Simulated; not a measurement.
input.yaml

```yaml
crystal:
  lattice:
    - [0.0, 2.5038782055, 2.5038782055]
    - [2.5038782055, 0.0, 2.5038782055]
    - [2.5038782055, 2.5038782055, 0.0]
  atoms:
    - { symbol: Cu, position: [0.125, 0.125, 0.125] }
    - { symbol: Cu, position: [0.875, 0.875, 0.875] }
hamiltonian:
  xc: lda
  pseudopotentials:
    kind: paw
    paw:
      Cu: "pseudopotentials/Cu.paw"
basis:
  ecutwfc: 420
  fft_grid_basis: typed
kpoints:
  mp_grid: { grid: [12, 12, 12], shift: [0, 0, 0] }
magnetization:
  spin_polarized: false
scf:
  occupations: { method: fermi_dirac, width: 0.1 }
  lower_state_search: "off"
output:
  stress: true
  write_density: true
  write_potential: true
  elf: true
  volumetric_format: npy
```

Output

```
Warning: the record states the generating functional pbe (its physics header spells it `PBE`), which answers neither for hamiltonian.xc's functional nor for the lda family's — results may be inconsistent (PPs are generated against a specific XC)
Engine: dft, aarch64-unknown-linux-gnu
Pseudopotentials: kind: paw
Pseudopotential: Cu, paw, valence charge 19, recommended cutoff 420 eV (normal) 
Functional definition: SPW92
  exchange = slater_x
  correlation = pw_c
Crystal: 2 atoms, lattice volume = 31.396 Å³
Basis set: ecut = 420 eV, 609 PW (Γ)
Bands: 23, of which v1, the nominal top of the filled ones, is band 19 counted from 1 (18 counted from 0)
Symmetry: 48 space group operations
Space group: Fd-3m (ITA 227), of the structure as read, at distance tolerance 3.2e-5 Å
k-points: 72 of 1728
Non-local potential: Cu, projectors of the file, l = 0: 3, l = 1: 2, l = 2: 3, l = 3: 1
PAW form: soft (Blöchl's): semilocal exchange-correlation on the pseudo side does not see the compensation charge
PAW frozen core: Cu, regenerated for the run's functional, and the local potential with it (the file was generated under x = pbe(κ = 0.804, μ = 0.2195149727645171), c = pbe(β = 0.06672455060314922))
PAW one-centre angular grid: Cu, 590 points (default); XC on 64 Gauss nodes
Initial density: superposition of atomic densities (neutral atoms: chi_scale 0, normalization atom), corrected by the library's trained network
Initial wavefunctions: pseudopotential atomic-orbital guess
Functional: x = slater, c = lda
SCF iter   1: F=—  HF=-13108.932183 eV  |F-HF|=—  |Δ(HF+E_count)|=         —  Δρ=2.04e-2  dr2=5.73e-2  ethr=1.77e-3  ⟨swp⟩=5.5  Hψ=6318  notcnv=0
SCF iter   2: F=—  HF=-13108.928532 eV  |F-HF|=—  |Δ(HF+E_count)|=   3.65e-3  Δρ=1.18e-2  dr2=2.70e-2  ethr=1.51e-4  ⟨swp⟩=2.8  Hψ=3780  notcnv=0
SCF iter   3: F=—  HF=-13108.918642 eV  |F-HF|=—  |Δ(HF+E_count)|=   9.89e-3  Δρ=2.64e-3  dr2=8.62e-4  ethr=7.11e-5  ⟨swp⟩=2.0  Hψ=2690  notcnv=0
SCF iter   4: F=—  HF=-13108.918338 eV  |F-HF|=—  |Δ(HF+E_count)|=   3.04e-4  Δρ=4.97e-4  dr2=1.12e-4  ethr=2.27e-6  ⟨swp⟩=2.3  Hψ=2151  notcnv=0
SCF iter   5: F=—  HF=-13108.918314 eV  |F-HF|=—  |Δ(HF+E_count)|=   2.33e-5  Δρ=2.09e-4  dr2=2.34e-5  ethr=2.95e-7  ⟨swp⟩=1.1  Hψ=1660  notcnv=0
SCF iter   6: F=—  HF=-13108.918304 eV  |F-HF|=—  |Δ(HF+E_count)|=   1.01e-5  Δρ=1.25e-4  dr2=2.55e-6  ethr=6.15e-8  ⟨swp⟩=2.0  Hψ=2343  notcnv=0
SCF iter   7: F=-13108.918305 eV  HF=-13108.918305 eV  |F-HF|=4.59e-8  |Δ(HF+E_count)|=   1.14e-6  Δρ=1.90e-5  dr2=8.91e-8  ethr=2.63e-10  ⟨swp⟩=6.0  Hψ=10922  notcnv=0
SCF 1 converged in 7 iterations: F = -13108.918305 eV  dr2 = 8.91e-8
SCF converged after 7 iterations
Free energy (F): -13108.918305 eV
Harris-Foulkes:  -13108.918305 eV  (|F-HF|=4.59e-8)
Internal energy: -13108.893392 eV  (E = F + TS)
E sigma→0 (E₀):  -13108.905849 eV
Entropy (-TS):   -0.024913 eV (-12.457 meV/atom)
Fermi energy:    10.965004 eV
--- Per-component energies (eV) ---
  E_band       = -926.243864
  E_kinetic    = 603.141383
  E_local      = -9912.901991  (includes V_loc(G=0)·N_el)
  E_nonlocal   = 793.893534
  E_hartree    = 4365.343142
  E_xc         = -176.730519
  E_vxc        = -229.194404  (∫ρ·V_xc dr)
  E_paw        = -3190.804712  (= ΣΔE_a)
  E_vpaw       = -911.863927  (= ΣTr[D̂ρ^β])
  E_aug_tail   = 0.000402  (compensation charges beyond the density's cutoff)
  E_ewald      = -5591.733950
  E_core_change = 0.899320  (= ΣΔE_core)
  E_smearing   = -0.024913  (= −TS)
  E_closure    = -0.000000  (closes the sum)
  Σ components = -13108.918305   (vs F -13108.918305, Δ=0.00e0)
--- Stress (GPa, compression-positive) ---
        7.987193       0.000000       0.000000
        0.000000       7.987193       0.000000
       -0.000000      -0.000000       7.987193
  P = ⅓ Tr σ = 7.9872 GPa (79.872 kbar)
--- Band table (eV; the first three rows and the last of 72) ---
  k-point 0: bands = ["-100.6976", "-100.6100", "-58.5753", "-58.5753", "-58.5753", "-58.3935", "-58.3935", "-58.3935", "3.5403", "7.2809", "7.2809", "7.2836", "7.2836", "7.2836", "8.7110", "8.7110", "8.7110", "9.6332", "9.6332", "22.1413", "22.1413", "22.1413", "22.8660"]
  k-point 1: bands = ["-100.6965", "-100.6111", "-58.5766", "-58.5766", "-58.5747", "-58.3943", "-58.3923", "-58.3923", "3.6672", "7.1801", "7.1801", "7.2880", "7.4082", "7.4082", "8.6756", "8.7063", "8.7063", "9.6330", "9.6330", "20.0851", "21.4368", "21.4368", "23.6469"]
  k-point 2: bands = ["-100.6933", "-100.6143", "-58.5799", "-58.5799", "-58.5728", "-58.3966", "-58.3890", "-58.3890", "4.0407", "7.1201", "7.1201", "7.3048", "7.5240", "7.5240", "8.5791", "8.7074", "8.7074", "9.6288", "9.6288", "17.6170", "20.5974", "20.5974", "23.6099"]
  k-point 71: bands = ["-100.6537", "-100.6537", "-58.6097", "-58.6097", "-58.4854", "-58.4854", "-58.3603", "-58.3603", "6.8328", "6.8328", "7.4486", "7.4486", "8.0094", "8.0094", "8.3219", "8.3219", "9.7739", "9.7739", "11.7312", "11.7312", "13.1021", "13.1021", "24.2742"]
```

Time and hardware: the run behind this (2 atoms in its input) took 1.7 s of wall time on 2 threads (processor not recorded). The program was a development build.
